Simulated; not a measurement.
# Yb: what the functional changes

Aim: hold the geometry of Yb and change the functional (LDA, PBEsol, r²SCAN), with LAPW and PAW, to see how pressure and electronic structure move. Some runs scale the volume too.

Computed with an electronic-structure code (DFT, scalar-relativistic, functionals as named in each step, unless a step's input says otherwise).

1 further run of the same task is left out (set aside as unsound or not needed).

## (1) Starting point

It takes space group Fm-3m (No. 225, cubic). Conventional cell: a = 5.223 Å, b = 5.223 Å, c = 5.223 Å, α = 90.00°, β = 90.00°, γ = 90.00°. Yb (site symmetry m-3m) has 12 Yb at 3.69 Å as nearest neighbours.

Coordinates:

```
Yb
1.0
     0.00000    2.61128    2.61128
     2.61128    0.00000    2.61128
     2.61128    2.61128    0.00000
Yb
1
Direct
  0.00000 0.00000 0.00000
```

## (2) LDA, LAPW

input.yaml

```yaml
crystal:
  lattice:
    - [0.0, 2.6112793414, 2.6112793414]
    - [2.6112793414, 0.0, 2.6112793414]
    - [2.6112793414, 2.6112793414, 0.0]
  atoms:
    - { symbol: Yb, position: [0.0, 0.0, 0.0] }
kpoints:
  mp_grid: { grid: [13, 13, 13] }
  band_path:
    path:
      - [0.0, 0.0, 0.0]
      - [0.5, 0.0, 0.5]
      - [0.625, 0.25, 0.625]
      - [0.375, 0.375, 0.75]
      - [0.0, 0.0, 0.0]
      - [0.5, 0.5, 0.5]
      - [0.5, 0.25, 0.75]
      - [0.5, 0.0, 0.5]
    npoints: 5
scf:
  occupations: { method: fermi_dirac, width: 0.05 }
hamiltonian:
  xc: lda
  pseudopotentials: { kind: all_electron, lapw: { basis_error: 0.00025 } }
output:
  forces: true
  stress: true
  eigenvalues: true
```

Started as:

```sh
dft run input.yaml --threads 1 --pin off --max-ram 2048MiB --backend cpu --events-out ev --progress --plain --runs-dir out
```

What it wrote (excerpt; [...] marks lines left out):

```text
LAPW: plane waves up to 7.550 Å⁻¹, error target 2.5e-4 eV per atom; small_component_spin mean_spin; Yb in spheres of 1.846 Å, 34 of its electrons in bands, Dirac shells []
[...]
Pseudopotentials: kind: all_electron
Pseudopotential: Yb, LAPW, valence charge 34, Koelling and Harmon's equation, gaussian nucleus
Functional definition: SPW92
[...]
Crystal: 1 atoms, lattice volume = 35.611 Å³
Basis set: ecut = 217.15928257273134 eV, 259 PW (Γ), exchange–correlation at level 2
Bands: 21, of which v1, the nominal top of the filled ones, is band 17 counted from 1 (16 counted from 0)
Symmetry: 48 space group operations
Space group: Fm-3m (ITA 225), of the structure as read, at distance tolerance 3.3e-5 Å
k-points: 84 of 2197
[...]
SCF iter   1: F=—  HF=-382311.155806 eV  |F-HF|=—  |Δ(HF+E_count)|=         —  Δρ=4.02e-2  dr2=5.39e-1  ethr=1.58e-3  ⟨swp⟩=2.0  Hψ=11008  notcnv=0
[...]
SCF iter  15: F=-382308.933944 eV  HF=-382308.933944 eV  |F-HF|=1.16e-10  |Δ(HF+E_count)|=   1.16e-8  Δρ=3.88e-7  dr2=4.42e-11  ethr=6.37e-12  ⟨swp⟩=2.0  Hψ=5494  notcnv=0
[...]
NSCF: frozen V_eff on 36 k-points
SCF converged after 15 iterations
Free energy (F): -382308.933944 eV
[...]
E sigma→0 (E₀):  -382308.928737 eV
Entropy (-TS):   -0.010414 eV (-10.414 meV/atom)
Fermi energy:    11.709822 eV
[...]
--- Forces (eV/Å), atoms counted from 1 ---
  atom   1  Yb    -0.00000000     0.00000000    -0.00000000
[...]
--- Stress (GPa, compression-positive) ---
       -3.182772       0.000000      -0.000000
        0.000000      -3.182772       0.000000
       -0.000000       0.000000      -3.182772
  P = ⅓ Tr σ = -3.1828 GPa (-31.828 kbar)
--- Band table (eV; the first three rows and the last of 84) ---
  k-point 0: bands = ["-163.1662", "-163.1662", "-163.1662", "-163.1494", "-163.1494", "-39.8943", "-12.1090", "-12.1090", "-12.1090", "6.4864", "11.1669", "11.2683", "11.2683", "11.2683", "11.3744", "11.3744", "11.3744", "14.4669", "14.4669", "14.4669", "16.5976"]
[...]
```

Wall time 22 s (1 thread of Intel Xeon Platinum 8175M at 2.50GHz (Skylake/Cascade Lake), shared host).

Read from it: pressure -3.18 GPa; no gap.

## (3) LDA, PAW

Changes to input.yaml since step 2:

```diff
@@ -24,3 +24,3 @@
   xc: lda
-  pseudopotentials: { kind: all_electron, lapw: { basis_error: 0.00025 } }
+  pseudopotentials: { kind: paw }
 output:
@@ -29 +29,2 @@
   eigenvalues: true
+  efg: { contact_densities: true }
```

Started as:

```sh
dft run input.yaml --threads 1 --pin off --max-ram 2048MiB --backend cpu --events-out ev --progress --plain --runs-dir out
```

What it wrote (excerpt; [...] marks lines left out):

```text
Yb: output.efg is read without spin–orbit coupling, which moves field gradients at and beside such atoms by some per cent and up to a factor of two; PAW files take it under magnetization.noncollinear and magnetization.spin_orbit
[...]
Pseudopotentials: kind: paw
Pseudopotential: Yb, paw, valence charge 24, recommended cutoff 420 eV (normal)
[... 1 set-up line as earlier in the session ...]
[...]
Crystal: 1 atoms, lattice volume = 35.611 Å³
Basis set: ecut = 420 eV, 725 PW (Γ)
Bands: 16, of which v1, the nominal top of the filled ones, is band 12 counted from 1 (11 counted from 0)
[... 2 set-up lines as earlier in the session ...]
k-points: 84 of 2197
[...]
SCF iter   1: F=—  HF=-13560.645324 eV  |F-HF|=—  |Δ(HF+E_count)|=         —  Δρ=2.11e-2  dr2=1.30e-1  ethr=1.77e-3  ⟨swp⟩=5.5  Hψ=6643  notcnv=0
[...]
SCF converged after 8 iterations
Free energy (F): -13560.623400 eV
[...]
E sigma→0 (E₀):  -13560.618140 eV
Entropy (-TS):   -0.010520 eV (-10.520 meV/atom)
Fermi energy:    10.494627 eV
[...]
--- Forces (eV/Å), atoms counted from 1 ---
  atom   1  Yb    -0.00000000     0.00000000    -0.00000000
[...]
--- Stress (GPa, compression-positive) ---
       -3.198264       0.000000      -0.000000
        0.000000      -3.198264      -0.000000
       -0.000000      -0.000000      -3.198264
  P = ⅓ Tr σ = -3.1983 GPa (-31.983 kbar)
--- PAW observables at the nuclei: V_zz in 10²¹ V/m², potentials from the cell's mean, atoms counted from 1 ---
  atom   1  Yb V_zz =    +0.000000   η = 0.0000   by run symmetry: forbidden
            electrostatic potential = -13559.317149 V   contact ρ = 6404828.774199 e/Å³
--- Band table (eV; the first three rows and the last of 84) ---
  k-point 0: bands = ["-41.1223", "-13.3317", "-13.3317", "-13.3317", "5.2707", "9.9536", "10.0550", "10.0550", "10.0550", "10.1612", "10.1612", "10.1612", "13.2496", "13.2496", "13.2496", "15.3799"]
[...]
```

It took 5.9 s on 1 thread of Intel Xeon Platinum 8175M at 2.50GHz (Skylake/Cascade Lake), shared host.

Result: pressure -3.20 GPa; no gap.

## (4) PBEsol, LAPW

Changes to input.yaml since step 3:

```diff
@@ -23,4 +23,4 @@
 hamiltonian:
-  xc: lda
-  pseudopotentials: { kind: paw }
+  xc: pbesol
+  pseudopotentials: { kind: all_electron, lapw: { basis_error: 0.00025 } }
 output:
@@ -29,2 +29 @@
   eigenvalues: true
-  efg: { contact_densities: true }
```

Started as:

```sh
dft run input.yaml --threads 1 --pin off --max-ram 2048MiB --backend cpu --events-out ev --progress --plain --runs-dir out
```

What it wrote (excerpt; [...] marks lines left out):

```text
LAPW: plane waves up to 7.545 Å⁻¹, error target 2.5e-4 eV per atom; small_component_spin mean_spin; Yb in spheres of 1.846 Å, 34 of its electrons in bands, Dirac shells []
[...]
[... 2 set-up lines as earlier in the session ...]
Functional definition: PBEsol
[...]
Crystal: 1 atoms, lattice volume = 35.611 Å³
Basis set: ecut = 216.8640791396877 eV, 259 PW (Γ), exchange–correlation at level 2
Bands: 21, of which v1, the nominal top of the filled ones, is band 17 counted from 1 (16 counted from 0)
[... 2 set-up lines as earlier in the session ...]
k-points: 84 of 2197
[...]
SCF iter   1: F=—  HF=-382427.149471 eV  |F-HF|=—  |Δ(HF+E_count)|=         —  Δρ=4.29e-2  dr2=6.13e-1  ethr=1.80e-3  ⟨swp⟩=2.0  Hψ=11007  notcnv=0
[...]
SCF iter  16: F=-382424.651194 eV  HF=-382424.651194 eV  |F-HF|=4.85e-8  |Δ(HF+E_count)|=   6.20e-7  Δρ=2.78e-6  dr2=4.97e-9  ethr=3.47e-10  ⟨swp⟩=2.0  Hψ=5495  notcnv=0
[...]
NSCF: frozen V_eff on 36 k-points
SCF converged after 16 iterations
Free energy (F): -382424.651194 eV
[...]
E sigma→0 (E₀):  -382424.645568 eV
Entropy (-TS):   -0.011252 eV (-11.252 meV/atom)
Fermi energy:    11.872305 eV
[...]
--- Forces (eV/Å), atoms counted from 1 ---
  atom   1  Yb    -0.00000000     0.00000000    -0.00000000
[...]
--- Stress (GPa, compression-positive) ---
       -1.584976      -0.000000       0.000000
       -0.000000      -1.584976       0.000000
        0.000000       0.000000      -1.584976
  P = ⅓ Tr σ = -1.5850 GPa (-15.850 kbar)
--- Band table (eV; the first three rows and the last of 84) ---
  k-point 0: bands = ["-163.1990", "-163.1990", "-163.1990", "-163.1822", "-163.1822", "-39.7392", "-11.9444", "-11.9444", "-11.9444", "6.6476", "11.3537", "11.4535", "11.4535", "11.4535", "11.5555", "11.5555", "11.5555", "14.7150", "14.7150", "14.7150", "16.8727"]
[...]
```

It took 27 s on 1 thread of Intel Xeon Platinum 8175M at 2.50GHz (Skylake/Cascade Lake), shared host.

This run gives: pressure -1.58 GPa; no gap.

## (5) PBEsol, PAW

Changes to input.yaml since step 4:

```diff
@@ -24,3 +24,3 @@
   xc: pbesol
-  pseudopotentials: { kind: all_electron, lapw: { basis_error: 0.00025 } }
+  pseudopotentials: { kind: paw }
 output:
@@ -29 +29,2 @@
   eigenvalues: true
+  efg: { contact_densities: true }
```

Started as:

```sh
dft run input.yaml --threads 1 --pin off --max-ram 2048MiB --backend cpu --events-out ev --progress --plain --runs-dir out
```

What it wrote (excerpt; [...] marks lines left out):

```text
Yb: output.efg is read without spin–orbit coupling, which moves field gradients at and beside such atoms by some per cent and up to a factor of two; PAW files take it under magnetization.noncollinear and magnetization.spin_orbit
[...]
[... 3 set-up lines as earlier in the session ...]
[...]
Crystal: 1 atoms, lattice volume = 35.611 Å³
Basis set: ecut = 420 eV, 725 PW (Γ), exchange–correlation on 50×50×50 points (8 copies of the dense FFT grid, shifted against one another)
Bands: 16, of which v1, the nominal top of the filled ones, is band 12 counted from 1 (11 counted from 0)
[... 2 set-up lines as earlier in the session ...]
k-points: 84 of 2197
[...]
SCF converged after 8 iterations
Free energy (F): -13676.494804 eV
[...]
E sigma→0 (E₀):  -13676.489113 eV
Entropy (-TS):   -0.011383 eV (-11.383 meV/atom)
Fermi energy:    10.656952 eV
[...]
--- Forces (eV/Å), atoms counted from 1 ---
  atom   1  Yb    -0.00000000     0.00000000     0.00000000
[...]
--- Stress (GPa, compression-positive) ---
       -1.610647       0.000000      -0.000000
       -0.000000      -1.610647       0.000000
       -0.000000       0.000000      -1.610647
  P = ⅓ Tr σ = -1.6106 GPa (-16.106 kbar)
--- PAW observables at the nuclei: V_zz in 10²¹ V/m², potentials from the cell's mean, atoms counted from 1 ---
  atom   1  Yb V_zz =    +0.000000   η = 0.0000   by run symmetry: forbidden
            electrostatic potential = -13559.002546 V   contact ρ = 6420871.729666 e/Å³
--- Band table (eV; the first three rows and the last of 84) ---
  k-point 0: bands = ["-40.9629", "-13.1657", "-13.1657", "-13.1657", "5.4318", "10.1400", "10.2399", "10.2399", "10.2399", "10.3420", "10.3420", "10.3420", "13.4973", "13.4973", "13.4973", "15.6544"]
[...]
```

Wall time 6.2 s (1 thread of Intel Xeon Platinum 8175M at 2.50GHz (Skylake/Cascade Lake), shared host).

This run gives: pressure -1.61 GPa; no gap.

## (6) PBEsol, LAPW, volume × 0.96

input.yaml

```yaml
crystal:
  lattice:
    - [0.0, 2.5759874564, 2.5759874564]
    - [2.5759874564, 0.0, 2.5759874564]
    - [2.5759874564, 2.5759874564, 0.0]
  atoms:
    - { symbol: Yb, position: [0.0, 0.0, 0.0] }
kpoints:
  mp_grid: { grid: [13, 13, 13] }
scf:
  occupations: { method: fermi_dirac, width: 0.05 }
hamiltonian:
  xc: pbesol
  pseudopotentials: { kind: all_electron, lapw: { basis_error: 0.00025 } }
output:
  forces: true
  stress: true
  eigenvalues: true
```

Started as:

```sh
dft run input.yaml --threads 1 --pin off --max-ram 2048MiB --backend cpu --events-out ev --progress --plain --runs-dir out
```

What it wrote (excerpt; [...] marks lines left out):

```text
LAPW: plane waves up to 7.653 Å⁻¹, error target 2.5e-4 eV per atom; small_component_spin mean_spin; Yb in spheres of 1.821 Å, 34 of its electrons in bands, Dirac shells []
[...]
[... 3 set-up lines as earlier in the session ...]
[...]
Crystal: 1 atoms, lattice volume = 34.187 Å³
Basis set: ecut = 223.16100444057705 eV, 259 PW (Γ), exchange–correlation at level 2
Bands: 21, of which v1, the nominal top of the filled ones, is band 17 counted from 1 (16 counted from 0)
[... 1 set-up line as earlier in the session ...]
Space group: Fm-3m (ITA 225), of the structure as read, at distance tolerance 3.2e-5 Å
k-points: 84 of 2197
[...]
SCF iter   1: F=—  HF=-382427.373861 eV  |F-HF|=—  |Δ(HF+E_count)|=         —  Δρ=4.56e-2  dr2=6.47e-1  ethr=1.90e-3  ⟨swp⟩=2.0  Hψ=11007  notcnv=0
[...]
SCF iter  15: F=-382424.662355 eV  HF=-382424.662355 eV  |F-HF|=1.10e-8  |Δ(HF+E_count)|=   1.21e-6  Δρ=2.06e-6  dr2=2.46e-9  ethr=4.54e-10  ⟨swp⟩=2.0  Hψ=5494  notcnv=0
[...]
SCF converged after 15 iterations
Free energy (F): -382424.662355 eV
[...]
E sigma→0 (E₀):  -382424.656682 eV
Entropy (-TS):   -0.011347 eV (-11.347 meV/atom)
Fermi energy:    12.429463 eV
[...]
--- Forces (eV/Å), atoms counted from 1 ---
  atom   1  Yb    -0.00000000     0.00000000    -0.00000000
[...]
--- Stress (GPa, compression-positive) ---
       -0.906695       0.000000       0.000000
        0.000000      -0.906695       0.000000
        0.000000       0.000000      -0.906695
  P = ⅓ Tr σ = -0.9067 GPa (-9.067 kbar)
--- Band table (eV; the first three rows and the last of 84) ---
  k-point 0: bands = ["-162.6610", "-162.6610", "-162.6610", "-162.6436", "-162.6436", "-39.1535", "-11.3301", "-11.3301", "-11.3301", "7.1209", "11.8945", "12.0020", "12.0020", "12.0020", "12.1127", "12.1127", "12.1127", "15.3131", "15.3131", "15.3131", "17.5627"]
[...]
```

Run time: 20 s. Hardware: 1 thread of Intel Xeon Platinum 8175M at 2.50GHz (Skylake/Cascade Lake), shared host.

In short: pressure -0.91 GPa.

## (7) PBEsol, PAW, volume × 0.96

Changes to input.yaml since step 6:

```diff
@@ -13,3 +13,3 @@
   xc: pbesol
-  pseudopotentials: { kind: all_electron, lapw: { basis_error: 0.00025 } }
+  pseudopotentials: { kind: paw }
 output:
@@ -18 +18,2 @@
   eigenvalues: true
+  efg: { contact_densities: true }
```

Started as:

```sh
dft run input.yaml --threads 1 --pin off --max-ram 2048MiB --backend cpu --events-out ev --progress --plain --runs-dir out
```

What it wrote (excerpt; [...] marks lines left out):

```text
Yb: output.efg is read without spin–orbit coupling, which moves field gradients at and beside such atoms by some per cent and up to a factor of two; PAW files take it under magnetization.noncollinear and magnetization.spin_orbit
[...]
[... 3 set-up lines as earlier in the session ...]
[...]
Crystal: 1 atoms, lattice volume = 34.187 Å³
Basis set: ecut = 420 eV, 645 PW (Γ), exchange–correlation on 50×50×50 points (8 copies of the dense FFT grid, shifted against one another)
Bands: 16, of which v1, the nominal top of the filled ones, is band 12 counted from 1 (11 counted from 0)
[... 2 set-up lines as earlier in the session ...]
k-points: 84 of 2197
[...]
SCF converged after 8 iterations
Free energy (F): -13676.506193 eV
[...]
E sigma→0 (E₀):  -13676.500457 eV
Entropy (-TS):   -0.011472 eV (-11.472 meV/atom)
Fermi energy:    11.164190 eV
[...]
--- Forces (eV/Å), atoms counted from 1 ---
  atom   1  Yb    -0.00000000     0.00000000     0.00000000
[...]
--- Stress (GPa, compression-positive) ---
       -0.932149      -0.000000      -0.000000
        0.000000      -0.932149      -0.000000
        0.000000       0.000000      -0.932149
  P = ⅓ Tr σ = -0.9321 GPa (-9.321 kbar)
--- PAW observables at the nuclei: V_zz in 10²¹ V/m², potentials from the cell's mean, atoms counted from 1 ---
  atom   1  Yb V_zz =    -0.000000   η = 0.0000   by run symmetry: forbidden
            electrostatic potential = -13559.546363 V   contact ρ = 6420881.167189 e/Å³
--- Band table (eV; the first three rows and the last of 84) ---
  k-point 0: bands = ["-40.4262", "-12.6006", "-12.6006", "-12.6006", "5.8554", "10.6309", "10.7385", "10.7385", "10.7385", "10.8493", "10.8493", "10.8493", "14.0456", "14.0456", "14.0456", "16.2946"]
[...]
```

Wall time 4.8 s (1 thread of Intel Xeon Platinum 8175M at 2.50GHz (Skylake/Cascade Lake), shared host).

In short: pressure -0.93 GPa.

## (8) r²SCAN, LAPW

input.yaml

```yaml
crystal:
  lattice:
    - [0.0, 2.6112793414, 2.6112793414]
    - [2.6112793414, 0.0, 2.6112793414]
    - [2.6112793414, 2.6112793414, 0.0]
  atoms:
    - { symbol: Yb, position: [0.0, 0.0, 0.0] }
kpoints:
  mp_grid: { grid: [13, 13, 13] }
  band_path:
    path:
      - [0.0, 0.0, 0.0]
      - [0.5, 0.0, 0.5]
      - [0.625, 0.25, 0.625]
      - [0.375, 0.375, 0.75]
      - [0.0, 0.0, 0.0]
      - [0.5, 0.5, 0.5]
      - [0.5, 0.25, 0.75]
      - [0.5, 0.0, 0.5]
    npoints: 5
scf:
  occupations: { method: fermi_dirac, width: 0.05 }
hamiltonian:
  xc: r2scan
  pseudopotentials: { kind: all_electron, lapw: { basis_error: 0.00025 } }
output:
  forces: true
  stress: true
  eigenvalues: true
```

Started as:

```sh
dft run input.yaml --threads 1 --pin off --max-ram 2048MiB --backend cpu --events-out ev --progress --plain --runs-dir out
```

What it wrote (excerpt; [...] marks lines left out):

```text
LAPW: plane waves up to 7.545 Å⁻¹, error target 2.5e-4 eV per atom; small_component_spin mean_spin; Yb in spheres of 1.846 Å, 34 of its electrons in bands, Dirac shells []
[...]
[... 2 set-up lines as earlier in the session ...]
Functional definition: r2SCAN
[...]
Crystal: 1 atoms, lattice volume = 35.611 Å³
Basis set: ecut = 216.9155622850935 eV, 259 PW (Γ), exchange–correlation at level 3
Bands: 21, of which v1, the nominal top of the filled ones, is band 17 counted from 1 (16 counted from 0)
[... 2 set-up lines as earlier in the session ...]
k-points: 84 of 2197
[...]
SCF iter   1: F=—  HF=-382584.709458 eV  |F-HF|=—  |Δ(HF+E_count)|=         —  Δρ=3.35e-2  dr2=3.88e-1  dr2_τ=5.05e1  ethr=1.14e-3  ⟨swp⟩=2.1  Hψ=11009  notcnv=0
[...]
the basis was enlarged: its passes take 4.7 MiB over the memory plan, 1 of 1 planned eigensolver slots
[...]
the basis was enlarged: its passes take 6.6 MiB over the memory plan, 1 of 1 planned eigensolver slots
SCF iter  17: F=-382583.504163 eV  HF=-382583.504163 eV  |F-HF|=2.79e-8  |Δ(HF+E_count)|=   1.62e-7  Δρ=1.62e-6  dr2=1.32e-9  dr2_τ=6.13e-8  ethr=2.59e-12 (applied; sched 1.00e-12)  ⟨swp⟩=3.0  Hψ=5682  notcnv=0
[...]
NSCF: frozen V_eff on 36 k-points
SCF converged after 17 iterations
Free energy (F): -382583.504163 eV
[...]
E sigma→0 (E₀):  -382583.498293 eV
Entropy (-TS):   -0.011740 eV (-11.740 meV/atom)
Fermi energy:    11.925723 eV
[...]
--- Forces (eV/Å), atoms counted from 1 ---
  atom   1  Yb    -0.00000000     0.00000000     0.00000000
[...]
--- Stress (GPa, compression-positive) ---
       -0.223824       0.000000      -0.000000
        0.000000      -0.223824       0.000000
       -0.000000       0.000000      -0.223824
  P = ⅓ Tr σ = -0.2238 GPa (-2.238 kbar)
--- Band table (eV; the first three rows and the last of 84) ---
[... band rows left out ...]
[...]
```

Run time: 32 s. Hardware: 1 thread of Intel Xeon Platinum 8175M at 2.50GHz (Skylake/Cascade Lake), shared host.

In short: pressure -0.22 GPa; no gap.

## (9) r²SCAN, PAW

Changes to input.yaml since step 8:

```diff
@@ -24,3 +24,3 @@
   xc: r2scan
-  pseudopotentials: { kind: all_electron, lapw: { basis_error: 0.00025 } }
+  pseudopotentials: { kind: paw }
 output:
@@ -29 +29,2 @@
   eigenvalues: true
+  efg: { contact_densities: true }
```

Started as:

```sh
dft run input.yaml --threads 1 --pin off --max-ram 2048MiB --backend cpu --events-out ev --progress --plain --runs-dir out
```

What it wrote (excerpt; [...] marks lines left out):

```text
Yb: output.efg is read without spin–orbit coupling, which moves field gradients at and beside such atoms by some per cent and up to a factor of two; PAW files take it under magnetization.noncollinear and magnetization.spin_orbit
[...]
[... 1 set-up line as earlier in the session ...]
Pseudopotential: Yb, paw, valence charge 24, recommended cutoff 500 eV (meta_gga)
[... 1 set-up line as earlier in the session ...]
[...]
Crystal: 1 atoms, lattice volume = 35.611 Å³
Basis set: ecut = 500 eV, 893 PW (Γ), exchange–correlation on 108×108×108 points (64 copies of the dense FFT grid, shifted against one another)
Bands: 16, of which v1, the nominal top of the filled ones, is band 12 counted from 1 (11 counted from 0)
[... 2 set-up lines as earlier in the session ...]
k-points: 84 of 2197
[...]
SCF converged after 12 iterations
Free energy (F): -13805.839563 eV
[...]
E sigma→0 (E₀):  -13805.833690 eV
Entropy (-TS):   -0.011745 eV (-11.745 meV/atom)
Fermi energy:    10.720036 eV
[...]
--- Forces (eV/Å), atoms counted from 1 ---
  atom   1  Yb     0.00000000    -0.00000000    -0.00000000
[...]
--- Stress (GPa, compression-positive) ---
       -0.242084      -0.000000      -0.000000
        0.000000      -0.242084      -0.000000
        0.000000      -0.000000      -0.242084
  P = ⅓ Tr σ = -0.2421 GPa (-2.421 kbar)
--- PAW observables at the nuclei: V_zz in 10²¹ V/m², potentials from the cell's mean, atoms counted from 1 ---
  atom   1  Yb V_zz =    -0.000000   η = 0.0000   by run symmetry: forbidden
            electrostatic potential = -13560.001956 V   contact ρ = 6425948.811265 e/Å³
--- Band table (eV; the first three rows and the last of 84) ---
  k-point 0: bands = ["-42.5153", "-14.0981", "-14.0981", "-14.0981", "5.3051", "10.2531", "10.3259", "10.3259", "10.3259", "10.3834", "10.3834", "10.3834", "13.9252", "13.9252", "13.9252", "16.1485"]
[...]
```

It took 12 s on 1 thread of Intel Xeon Platinum 8175M at 2.50GHz (Skylake/Cascade Lake), shared host.

In short: pressure -0.24 GPa; no gap.

## (10) Functionals side by side

| run | pressure (GPa) | SCF cycles, all passes |
| --- | --- | --- |
| LDA, LAPW | -3.18 | 15 |
| LDA, PAW | -3.20 | 8 |
| PBEsol, LAPW | -1.58 | 16 |
| PBEsol, PAW | -1.61 | 8 |
| PBEsol, LAPW, volume × 0.96 | -0.91 | 15 |
| PBEsol, PAW, volume × 0.96 | -0.93 | 8 |
| r²SCAN, LAPW | -0.22 | 17 |
| r²SCAN, PAW | -0.24 | 12 |

## (11) Results

| quantity | value |
| --- | --- |
| pressure, LDA (LAPW) | -3.18 GPa |
| pressure, PBEsol (LAPW) | -1.58 GPa |
| pressure, r²SCAN (LAPW) | -0.22 GPa |
| pressure, PBEsol, LAPW, volume × 0.96 | -0.91 GPa |

In words: At the same cell the pressure rises in the order LDA (-3.2 GPa) < PBEsol (-1.6 GPa) < r²SCAN (-0.2 GPa) (LAPW): the lower it is, the smaller the cell that the functional wants. Over the pairs set side by side here (LDA, PBEsol, PBEsol, r²SCAN), PAW stays within 0.03 GPa of LAPW. Spin-orbit coupling is left out, though the cell holds Yb; in elements this heavy it can shift bands and gaps by tenths of an eV.
